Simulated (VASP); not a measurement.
# InAs (F-43m) in VASP: settings compared

InAs is run at these levels: BLYP, LDA, PBE; tasks: single point.

Everything below comes from runs of VASP 6.6.1. Logs are shortened: lines on timing, memory, paths and dates and some standing lists are left out, and cuts for length are marked.

**Measured values to compare with.**

A printed reference work, data compilation reports, for a bulk crystal of InAs at 4.2 K: band gap 0.418 eV (direct).

The runs below are set against these values where they give the same quantity.

## (1) The cell of the first run

It takes space group F-43m (No. 216, cubic). The conventional cell has a = 6.142 Å, b = 6.142 Å, c = 6.142 Å, α = 90.00°, β = 90.00°, γ = 90.00°. In (site symmetry -43m) has 4 As at 2.66 Å within 3.5 Å. As (site symmetry -43m) has 4 In at 2.66 Å within 3.5 Å.

## (2) Single point, BLYP (28.96 Å³/atom)

File INCAR:

```
PREC = Accurate
ENCUT = 500
EDIFF = 1E-6
ISMEAR = 0
SIGMA = 0.05
LREAL = False
LASPH = True
NELM = 120
ALGO = Normal
ISIF = 2
LWAVE = False
LCHARG = True
GGA = B5
ALDAX = 1.0
AGGAX = 1.0
AGGAC = 1.0
ALDAC = 0.0
LELF = True
LVHAR = True
NBANDS = 16
GGA_COMPAT = False
```

File KPOINTS:

```
regular mesh
0
Gamma
  6 6 6
```

File POSCAR:

```
InAs
1.0
    0.0000000000      3.0709035325      3.0709035325
    3.0709035325      0.0000000000      3.0709035325
    3.0709035325      3.0709035325      0.0000000000
In As
1 1
Direct
    0.0000000000      0.0000000000      0.0000000000
    0.7500000000      0.7500000000      0.7500000000
```

Potentials or basis: VASP PAW PBE potentials, release 64 (In_d, As).

Run with:

```bash
$ cat potpaw_PBE.64/In_d/POTCAR potpaw_PBE.64/As/POTCAR > POTCAR
$ mpirun -np 1 vasp_std > vasp.out
```

OUTCAR:

```text
PREC = Accurate
   ENCUT = 500
   EDIFF = 1E-6
   ISMEAR = 0
   LREAL = False
   LASPH = True
   NELM = 120
   ISIF = 2
   GGA = B5

 ion  position               nearest neighbor table
   1  0.000  0.000  0.000-   2 2.66   2 2.66   2 2.66   2 2.66
   2  0.750  0.750  0.750-   1 2.66   1 2.66   1 2.66   1 2.66

  LATTYP: Found a face centered cubic cell.
 ALAT       =     6.1418070650

  Lattice vectors:

 A1 = (   0.0000000000,   3.0709035325,   3.0709035325)
 A2 = (   3.0709035325,   0.0000000000,   3.0709035325)
 A3 = (   3.0709035325,   3.0709035325,   0.0000000000)

Analysis of symmetry for initial positions (statically):
=====================================================================
 Subroutine PRICEL returns:
 Original cell was already a primitive cell.

 Routine SETGRP: Setting up the symmetry group for a
 face centered cubic supercell.

 Subroutine GETGRP returns: Found 24 space group operations
 (whereof 24 operations were pure point group operations)
 out of a pool of 48 trial point group operations.

The static configuration has the point symmetry T_d .

Analysis of symmetry for dynamics (positions and initial velocities):
=====================================================================
 Subroutine PRICEL returns:
 Original cell was already a primitive cell.

 Routine SETGRP: Setting up the symmetry group for a
 face centered cubic supercell.

 Subroutine GETGRP returns: Found 24 space group operations
 (whereof 24 operations were pure point group operations)
 out of a pool of 48 trial point group operations.

The dynamic configuration has the point symmetry T_d .

 Subroutine INISYM returns: Found 24 space group operations
 (whereof 24 operations are pure point group operations),
 and found     1 'primitive' translations

----------------------------------------------------------------------------------------

                                     Primitive cell

  volume of cell :      57.9200

  direct lattice vectors                    reciprocal lattice vectors
     0.000000000  3.070903533  3.070903533    -0.162818530  0.162818530  0.162818530
     3.070903533  0.000000000  3.070903533     0.162818530 -0.162818530  0.162818530
     3.070903533  3.070903533  0.000000000     0.162818530  0.162818530 -0.162818530

  length of vectors
     4.342913424  4.342913424  4.342913424     0.282009967  0.282009967  0.282009967

  position of ions in fractional coordinates (direct lattice)
     0.000000000  0.000000000  0.000000000
     0.750000000  0.750000000  0.750000000

  ion indices of the primitive-cell ions
   primitive index   ion index
                 1           1
                 2           2

----------------------------------------------------------------------------------------

 KPOINTS: regular mesh

Automatic generation of k-mesh.
 Grid dimensions read from file:
 generate k-points for:    6    6    6

 Generating k-lattice:

  Cartesian coordinates                     Fractional coordinates (reciprocal lattice)
    -0.027136422  0.027136422  0.027136422     0.166666667  0.000000000  0.000000000
     0.027136422 -0.027136422  0.027136422     0.000000000  0.166666667  0.000000000
     0.027136422  0.027136422 -0.027136422     0.000000000  0.000000000  0.166666667

  Length of vectors
     0.047001661  0.047001661  0.047001661

  Shift w.r.t. Gamma in fractional coordinates (k-lattice)
     0.000000000  0.000000000  0.000000000

 Subroutine IBZKPT returns following result:
 ===========================================

 Found     16 irreducible k-points:

 Following reciprocal coordinates:
            Coordinates               Weight
  0.000000  0.000000  0.000000      1.000000
  0.166667  0.000000  0.000000      8.000000
  0.333333  0.000000  0.000000      8.000000
  0.500000  0.000000  0.000000      4.000000
  0.166667  0.166667  0.000000      6.000000
  0.333333  0.166667  0.000000     24.000000
[... 8 lines left out ...]
 -0.333333  0.333333  0.166667     24.000000
 -0.333333  0.500000  0.166667     12.000000
   k-points           NKPTS =     16   k-points in BZ     NKDIM =     16   number of bands    NBANDS=     16
   number of dos      NEDOS =    301   number of ions     NIONS =      2
   total plane-waves  NPLWV =  32768
   dimension x,y,z NGX =    32 NGY =   32 NGZ =   32
   dimension x,y,z NGXF=    64 NGYF=   64 NGZF=   64
   ions per type =               1   1
   NGX,Y,Z   is equivalent  to a cutoff of  12.25, 12.25, 12.25 a.u.
   NGXF,Y,Z  is equivalent  to a cutoff of  24.50, 24.50, 24.50 a.u.
 SYSTEM =  unknown system
   PREC   = accura    normal or accurate (medium, high low for compatibility)
   ISTART =      0    job   : 0-new  1-cont  2-samecut
   ICHARG =      2    charge: 1-file 2-atom 10-const
   ISPIN  =      1    spin polarized calculation?
   LNONCOLLINEAR =      F non collinear calculations
   LSORBIT =      F    spin-orbit coupling
   LASPH  =      T    aspherical Exc in radial PAW
   ENCUT  =  500.0 eV  36.75 Ry    6.06 a.u.   7.92  7.92  7.92*2*pi/ulx,y,z
   NELM   =    120;   NELMIN=  2; NELMDL= -5     # of ELM steps
   EDIFF  = 0.1E-05   stopping-criterion for ELM
   LREAL  =      F    real-space projection
   EDIFFG = 0.1E-04   stopping-criterion for IOM
   NSW    =      0    number of steps for IOM
   IBRION =     -1    ionic relax: 0-MD 1-quasi-New 2-CG
   NFREE  =      0    steps in history (QN), initial steepest desc. (CG)
   ISIF   =      2    stress and relaxation
   ISYM   =      2    0-nonsym 1-usesym 2-fastsym
   POTIM  = 0.5000    time-step for ionic-motion
   TEBEG  =    0.0;   TEEND  =   0.0 temperature during run
   PSTRESS=    0.0 pullay stress
   NELECT =      18.0000    total number of electrons
   NUPDOWN=      -1.0000    fix difference up-down
   EMIN   =  10.00;   EMAX   =-10.00  energy-range for DOS
   EFERMI =   0.00;   METHOD = LEGACY
   ISMEAR =     0;   SIGMA  =   0.05  broadening in eV -4-tet -1-fermi 0-gaus
   EFERMI_NEDOS =   21; number of points for ismear=-14 and -15
   IALGO  =     38    algorithm
   IMIX   =      4    mixing-type and parameters
     AMIX     =   0.40;   BMIX     =  1.00
     AMIX_MAG =   1.60;   BMIX_MAG =  1.00
  volume/ion in A,a.u.               =      28.96       195.43
  Fermi-wavevector in a.u.,A,eV,Ry     =   1.108893  2.095503 16.730307  1.229643
[... 47 lines left out ...]
      2      -9.8647      2.00000
      3      -9.8647      2.00000
      4      -9.7633      2.00000
      5      -9.7633      2.00000
      6      -6.8655      2.00000
[... 8 lines left out ...]
     15      13.1625      0.00000
     16      13.1625      0.00000

 k-point     3 :       0.3333    0.0000    0.0000
  band No.  band energies     occupation
      1      -9.9505      2.00000
      2      -9.8510      2.00000
      3      -9.8510      2.00000
      4      -9.7602      2.00000
      5      -9.7602      2.00000
      6      -6.2348      2.00000
[... 8 lines left out ...]
     15      13.5840      0.00000
     16      13.5840      0.00000

 k-point     4 :       0.5000    0.0000    0.0000
  band No.  band energies     occupation
      1      -9.9742      2.00000
      2      -9.8460      2.00000
      3      -9.8460      2.00000
      4      -9.7569      2.00000
      5      -9.7569      2.00000
      6      -5.8110      2.00000
[... 8 lines left out ...]
     15      15.1576      0.00000
     16      15.1576      0.00000

 k-point     5 :       0.1667    0.1667    0.0000
  band No.  band energies     occupation
      1      -9.9171      2.00000
      2      -9.8563      2.00000
      3      -9.8563      2.00000
      4      -9.7699      2.00000
      5      -9.7586      2.00000
      6      -6.7805      2.00000
[... 8 lines left out ...]
     15      13.8460      0.00000
     16      14.4558      0.00000

 k-point     6 :       0.3333    0.1667    0.0000
  band No.  band energies     occupation
      1      -9.9575      2.00000
      2      -9.8443      2.00000
      3      -9.8410      2.00000
      4      -9.7730      2.00000
      5      -9.7547      2.00000
      6      -6.2666      2.00000
[... 8 lines left out ...]
     15      14.5762      0.00000
     16      14.6035      0.00000

 k-point     7 :       0.5000    0.1667    0.0000
  band No.  band energies     occupation
      1      -9.9825      2.00000
      2      -9.8403      2.00000
      3      -9.8346      2.00000
      4      -9.7668      2.00000
      5      -9.7549      2.00000
      6      -5.7123      2.00000
[... 8 lines left out ...]
     15      14.8528      0.00000
     16      15.2622      0.00000

 k-point     8 :      -0.3333    0.1667    0.0000
  band No.  band energies     occupation
      1      -9.9728      2.00000
      2      -9.8422      2.00000
      3      -9.8402      2.00000
      4      -9.7627      2.00000
      5      -9.7601      2.00000
      6      -5.8613      2.00000
[... 8 lines left out ...]
     15      13.8312      0.00000
     16      15.1625      0.00000

 k-point     9 :      -0.1667    0.1667    0.0000
  band No.  band energies     occupation
      1      -9.9350      2.00000
      2      -9.8552      2.00000
      3      -9.8505      2.00000
      4      -9.7668      2.00000
      5      -9.7597      2.00000
      6      -6.4785      2.00000
[... 8 lines left out ...]
     15      13.6127      0.00000
     16      14.4877      0.00000

 k-point    10 :       0.3333    0.3333    0.0000
  band No.  band energies     occupation
      1      -9.9929      2.00000
      2      -9.8222      2.00000
      3      -9.8222      2.00000
      4      -9.7856      2.00000
      5      -9.7490      2.00000
      6      -5.9296      2.00000
[... 8 lines left out ...]
     15      15.2753      0.00000
     16      16.6568      0.00000

 k-point    11 :       0.5000    0.3333    0.0000
  band No.  band energies     occupation
      1     -10.0098      2.00000
      2      -9.8190      2.00000
      3      -9.8137      2.00000
      4      -9.7848      2.00000
      5      -9.7488      2.00000
      6      -5.4731      2.00000
[... 8 lines left out ...]
     15      15.6329      0.00000
     16      16.1395      0.00000

 k-point    12 :      -0.3333    0.3333    0.0000
  band No.  band energies     occupation
      1      -9.9976      2.00000
      2      -9.8310      2.00000
      3      -9.8211      2.00000
      4      -9.7725      2.00000
      5      -9.7574      2.00000
      6      -5.4365      2.00000
[... 8 lines left out ...]
     15      13.7295      0.00000
     16      17.0835      0.00000

 k-point    13 :       0.5000    0.5000    0.0000
  band No.  band energies     occupation
      1     -10.0264      2.00000
      2      -9.8047      2.00000
      3      -9.8047      2.00000
      4      -9.7941      2.00000
      5      -9.7442      2.00000
      6      -5.3238      2.00000
[... 8 lines left out ...]
     15      15.9784      0.00000
     16      16.3902      0.00000

 k-point    14 :       0.5000    0.3333    0.1667
  band No.  band energies     occupation
      1      -9.9865      2.00000
      2      -9.8357      2.00000
      3      -9.8251      2.00000
      4      -9.7756      2.00000
      5      -9.7538      2.00000
      6      -5.7584      2.00000
[... 8 lines left out ...]
     15      14.9513      0.00000
     16      16.2432      0.00000

 k-point    15 :      -0.3333    0.3333    0.1667
  band No.  band energies     occupation
      1      -9.9971      2.00000
      2      -9.8353      2.00000
      3      -9.8180      2.00000
      4      -9.7724      2.00000
      5      -9.7568      2.00000
      6      -5.4362      2.00000
[... 8 lines left out ...]
     15      15.2350      0.00000
     16      16.0446      0.00000

 k-point    16 :      -0.3333    0.5000    0.1667
  band No.  band energies     occupation
      1     -10.0115      2.00000
      2      -9.8242      2.00000
      3      -9.8087      2.00000
      4      -9.7816      2.00000
      5      -9.7519      2.00000
      6      -5.2946      2.00000
[... 8 lines left out ...]
     15      15.9122      0.00000
     16      16.2263      0.00000

------------------------ aborting loop because EDIFF is reached ----------------------------------------

  FORCE on cell =-STRESS in cart. coord.  units (eV):
  Direction    XX          YY          ZZ          XY          YZ          ZX
  --------------------------------------------------------------------------------------
  -------------------------------------------------------------------------------------
  Total        1.5365271      1.5365271      1.5365271     -0.0000000      0.0000000      0.0000000
  in kB       42.5032641     42.5032641     42.5032641     -0.0000000      0.0000000      0.0000000
  external PRESSURE =      42.5032641 kB  Pullay stress =       0.0000000 kB

 VOLUME and BASIS-vectors are now :
 -----------------------------------------------------------------------------
  energy-cutoff  :      500.00
  volume of cell :       57.92
      direct lattice vectors                 reciprocal lattice vectors
     0.000000000  3.070903533  3.070903533    -0.162818530  0.162818530  0.162818530
     3.070903533  0.000000000  3.070903533     0.162818530 -0.162818530  0.162818530
     3.070903533  3.070903533  0.000000000     0.162818530  0.162818530 -0.162818530

 POSITION                                       TOTAL-FORCE (eV/Angst)
 -----------------------------------------------------------------------------------
      0.00000      0.00000      0.00000         0.000000     -0.000000     -0.000000
      4.60636      4.60636      4.60636        -0.000000      0.000000      0.000000
 -----------------------------------------------------------------------------------
    total drift:                                0.000000      0.000000     -0.000000

  FREE ENERGIE OF THE ION-ELECTRON SYSTEM (eV)
  ---------------------------------------------------
  free  energy   TOTEN  =        -6.4549399005 eV

  energy  without entropy=       -6.4545828118  energy(sigma->0) =       -6.45476136
```

It took 23 s on 1 thread of Intel Xeon (Emerald Rapids), shared host; peak memory 0.18 GiB.

What came out:

```yaml
Free_energy: -6.4549 eV
Pressure: 4.3 GPa
Band_gap_on_the_k_mesh: zero (filled and empty bands touch)
```

Caveat: the cell stands under pressure; semilocal functionals underestimate gaps, and a narrow one can read as zero; the PAW data sets were made with another functional, which shifts forces and pressure a little; spin-orbit coupling is left out, which moves the levels of the heavy elements.

## (3) Single point, LDA (27.54 Å³/atom)

This run uses another cell than the first one, of 27.54 Å³/atom.

File INCAR:

```
SYSTEM = InAs
  PREC = Accurate
  ENCUT = 500
  EDIFF = 1E-6
  ISMEAR = 0
  SIGMA = 0.05
  LREAL = .False.
  LASPH = .True.
  NELM = 120
  ALGO = Normal
  ISIF = 2
  LWAVE = .False.
  LCHARG = .False.
  GGA = CA
  NBANDS = 16
  GGA_COMPAT = .False.
```

File KPOINTS:

```
Automatic mesh
0
Gamma
  6 6 6
  0 0 0
```

File POSCAR:

```
InAs
1.0
    0.0000000000      3.0199626912      3.0199626912
    3.0199626912      0.0000000000      3.0199626912
    3.0199626912      3.0199626912      0.0000000000
In As
1 1
Direct
    0.0000000000      0.0000000000      0.0000000000
    0.7500000000      0.7500000000      0.7500000000
```

Potentials or basis: VASP PAW LDA potentials, release 64 (In_d, As).

Run with:

```bash
$ cat potpaw_LDA.64/In_d/POTCAR potpaw_LDA.64/As/POTCAR > POTCAR
$ mpirun -np 1 vasp_std > vasp.out
```

Wall time 8.2 s (1 thread of Intel Xeon 8481C, shared host); peak memory 0.16 GiB.

The run converged. Its results:

```
Free energy            : -9.0093 eV
Pressure               : -0.2 GPa
Band gap on the k mesh : zero (filled and empty bands touch)
```

Levels at points of the mesh, in eV from the Fermi level:
| k point | band 5 | band 6 | band 7 | band 8 | band 9 | band 10 | band 11 | band 12 | band 13 | band 14 |
| --- | --- | --- | --- | --- | --- | --- | --- | --- | --- | --- |
| (0.00, 0.00, 0.00) | -14.26 | -11.95 | -0.40 | -0.02 | -0.02 | -0.02 | 3.80 | 3.80 | 3.80 | 7.27 |
| (0.50, 0.00, 0.00) | -14.25 | -10.46 | -5.88 | -1.02 | -1.02 | 0.79 | 4.59 | 4.59 | 6.67 | 8.85 |
| (0.50, 0.50, 0.00) | -14.23 | -9.91 | -5.95 | -2.38 | -2.38 | 1.39 | 1.94 | 9.01 | 9.14 | 9.14 |

Caveat: semilocal functionals underestimate gaps, and a narrow one can read as zero; spin-orbit coupling is left out, which moves the levels of the heavy elements.

## (4) Single point, PBE

This run uses another cell than the first one, of 27.65 Å³/atom.

File INCAR:

```
SYSTEM = InAs
PREC = Accurate ; ENCUT = 500
EDIFF = 1E-6 ; ISMEAR = -4
SIGMA = 0.1 ; LREAL = .FALSE.
LASPH = .TRUE. ; NELM = 120
ALGO = Normal ; ISIF = 2
LWAVE = .FALSE. ; LCHARG = .FALSE.
GGA = PE ; NBANDS = 16
GGA_COMPAT = .FALSE.
```

File KPOINTS:

```
regular mesh
0
G
  6 6 6
  0 0 0
```

File POSCAR:

```
InAs
1.0
    0.0000000000      3.0240000793      3.0240000793
    3.0240000793      0.0000000000      3.0240000793
    3.0240000793      3.0240000793      0.0000000000
In As
1 1
Direct
    0.0000000000      0.0000000000      0.0000000000
    0.7500000000      0.7500000000      0.7500000000
```

Potentials or basis: VASP PAW PBE potentials, release 64 (In_d, As).

Run with:

```bash
$ cat potpaw_PBE.64/In_d/POTCAR potpaw_PBE.64/As/POTCAR > POTCAR
$ mpirun -np 1 vasp_std > vasp.out
```

It took 7.4 s on 1 thread of Intel Xeon 8481C, shared host; peak memory 0.18 GiB.

It converged, with:

| Item | Value |
| --- | --- |
| Free energy | -7.6543 eV |
| Pressure | 4.0 GPa |
| Band gap on the k mesh | zero (filled and empty bands touch) |

Levels at points of the mesh, in eV from the Fermi level:
| k point | band 6 | band 7 | band 8 | band 9 | band 10 | band 11 | band 12 | band 13 |
| --- | --- | --- | --- | --- | --- | --- | --- | --- |
| (0.00, 0.00, 0.00) | -11.86 | -0.20 | 0.00 | 0.00 | 0.00 | 3.90 | 3.90 | 3.90 |
| (0.50, 0.00, 0.00) | -10.39 | -5.76 | -0.99 | -0.99 | 0.95 | 4.67 | 4.67 | 6.85 |
| (0.50, 0.50, 0.00) | -9.85 | -5.84 | -2.32 | -2.32 | 1.54 | 2.06 | 9.18 | 9.27 |

Caveat: the cell stands under pressure; semilocal functionals underestimate gaps, and a narrow one can read as zero; spin-orbit coupling is left out, which moves the levels of the heavy elements; tetrahedron occupations give inexact forces and stress in metals.

## (5) The runs side by side

| level | potentials or basis | cell | smearing | gap on the mesh (eV) | pressure (GPa) |
| --- | --- | --- | --- | --- | --- |
| BLYP | VASP PAW PBE potentials, release 64 (In_d, As) | a = 4.343 Å, angles 60.0°, 2 atoms | gaussian 0.05 eV | none | 4.3 |
| LDA | VASP PAW LDA potentials, release 64 (In_d, As) | a = 4.271 Å, angles 60.0°, 2 atoms | gaussian 0.05 eV | none | -0.2 |
| PBE | VASP PAW PBE potentials, release 64 (In_d, As) | a = 4.277 Å, angles 60.0°, 2 atoms | tetrahedron | none | 4.0 |

Alike in all rows: task single point; no spin polarisation; k mesh 6 × 6 × 6; cutoff (eV) 500.

Caveats: semilocal functionals underestimate gaps, and a narrow one can read as zero; spin-orbit coupling is left out, which moves the levels of the heavy elements; the cell stands under pressure (at least some runs); the PAW data sets were made with another functional, which shifts forces and pressure a little (at least some runs); tetrahedron occupations give inexact forces and stress in metals (at least some runs).

Absolute energies hang on the potentials; compare differences alone.

## (6) Comparison with measurements

Step 3. Against the measured gap of InAs, 0.418 eV (direct; 4.2 K; a printed reference work, data compilation), the calculated 0.00 eV is off by -0.42 eV. Spin-orbit coupling on As, In is left out. The value is that of LDA on a finite k mesh, which can miss the band edges, without temperature or zero-point motion. Semilocal functionals fall short of measured gaps as a rule.
